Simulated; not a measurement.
SnSe2 (1T monolayer) was relaxed with 5 functionals, cell and atoms free, the symmetry of the start kept (meshes: PBE 12×12×1, r2SCAN 12×12×1, PBEsol 12×12×1, LDA 12×12×1, HSE06 6×6×1). Values at 0 K without nuclear motion; spin polarisation is off, and the phase may be a hypothetical one.

The HSE06 result:
```
CELL_PARAMETERS angstrom
3.82647 0.00000 0.00000
-1.91324 3.31382 0.00000
0.00000 0.00000 30.06503
ATOMIC_POSITIONS crystal
Sn 0.00000 0.00000 0.29935
Se 0.33333 0.66667 0.35126
Se 0.66667 0.33333 0.24744
```
Two periodic directions, a and b.

The sheet's in-plane cell has a = 3.826 Å, b = 3.826 Å (γ = 120.0°), and its outermost atoms lie 3.12 Å apart along the normal. Sn has 6 Se at 2.70 Å; Se has 3 Sn at 2.70 Å.

**Question.** What lattice does LDA give?

**Answer.** a = 3.769 Å; the area differs by -3.0 % from HSE06's. Sn has 6 Se at 2.69 Å; Se has 3 Sn at 2.69 Å.

**Question.** How does the cell change with PBEsol?

**Answer.** a = 3.802 Å; the area differs by -1.3 % from HSE06's. Around Sn lie 6 Se at 2.71 Å; around Se lie 3 Sn at 2.71 Å.

**Question.** Held at the r2SCAN cell, what mean stress do LDA and PBE find, and does its sign point to their own minimum?

**Answer.** Yes. LDA -1.62 N/m, and its relaxed area is -3.4 % from r2SCAN's; PBE +1.15 N/m, and its relaxed area is +1.6 % from r2SCAN's. Compression counts positive, so a positive stress asks for a larger cell.

Time and hardware: 7 timed runs behind this (inputs of 3 atoms) took 7.2 s to 3.2 min of wall time each (median 46 s), on 2 threads of AMD EPYC 7R13 (Zen 3), plus one NVIDIA H100 GPU for 5 of the runs. Of these: LDA single point, 7.2 s on 2 threads; HSE06 relaxation, 3.2 min on one NVIDIA H100 GPU, with 2 threads. This isn't a like-for-like benchmark. The hosts were shared, so the times are rough. The program was a development build.
